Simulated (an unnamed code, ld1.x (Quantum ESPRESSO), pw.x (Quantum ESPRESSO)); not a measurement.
Equation-of-state test of one TM potential (Hf)

```
Element                 : hafnium (Hf)
Generator               : ld1.x (Quantum ESPRESSO) 7.5
Type                    : norm-conserving Troullier–Martins (Kleinman–Bylander form)
Functional              : PBE
Relativity              : scalar-relativistic
Frozen core             : [Xe] 4f14
Valence charge          : 4
Reference configuration : 5d3 6s1 6p0
Partial waves           : 6p (bound, empty): rc 4.20 bohr; 5d (bound): rc 2.90 bohr; 6s (bound): rc 2.50 bohr
Local potential         : the s channel
Core correction         : Bessel-smoothed model core inside 1.70 bohr
```

Atomic tests: cutoffs needed: 18 Ry and 25 Ry (the cutoffs (Ry, on a coarse ladder) from which the occupation-weighted sum of valence levels, in a spherical-Bessel basis at the reference potential, stays within 10 and 1 mRy of its value at 400 Ry); ghost test: no extra level below or beside the all-electron valence levels (p, d, s, f tested) (spherical-Bessel basis up to 400 Ry, 20 bohr box); largest excitation error: -205 meV (all-electron minus pseudo) for 5d1 6s2 6p1, out of 7 test configurations.

Crystal test: bcc Hf in pw.x 7.5, no spin, 13³ k-points, Fermi–Dirac smearing 0.01 Ry, cutoffs 50/200 Ry. The reference is all-electron LAPW (unnamed code) with the same functional, mesh and smearing; V0 and B0 come from Birch–Murnaghan fits to the pressures at five volumes. Errors are pseudo minus all-electron; Δ is the rms difference of the E(V) curves that follow from these fits, minima aligned, over ±6 % about the mean V0. Mesh and smearing are coarse, so the numbers serve the comparison and aren't converged zero-temperature values; the lattice is a test structure that the element need not adopt.

| V (Å³/atom) | P all-electron (GPa) | P pseudo (GPa) |
| --- | --- | --- |
| 21.255 | 5.72 | 6.00 |
| 21.815 | 2.83 | 2.95 |
| 22.374 | 0.21 | 0.21 |
| 22.933 | -2.14 | -2.25 |
| 23.493 | -4.26 | -4.46 |

All-electron: a0 = 3.553 Å (V0 = 22.42 Å³/atom), B0 = 98.4 GPa.

Pseudopotential: mean pressure error (GPa): +0.02; a0 (Å): 3.553; a0 error (%): -0.01; B0 error (%): +4.8; Δ (meV/atom): 0.5. The largest radius (4.20 bohr) exceeds half the bond length (2.90 bohr), so the spheres overlap, which is one possible source of error among others.

Q: At the middle volume, how do free energy and pressure move when the wave cutoff is lowered (ecutrho kept at four times it)?

A:

```csv
cutoff (Ry),shift of F (meV/atom),shift of P (GPa)
22,+12.5,-0.72
30,+1.8,+0.00
40,+0.4,-0.02
```

The run at the middle volume (84 k-points, 8 iterations) took about 6.9 s on one core of a shared host (Neoverse-V2, 32 threads, 247 GiB, load 27).
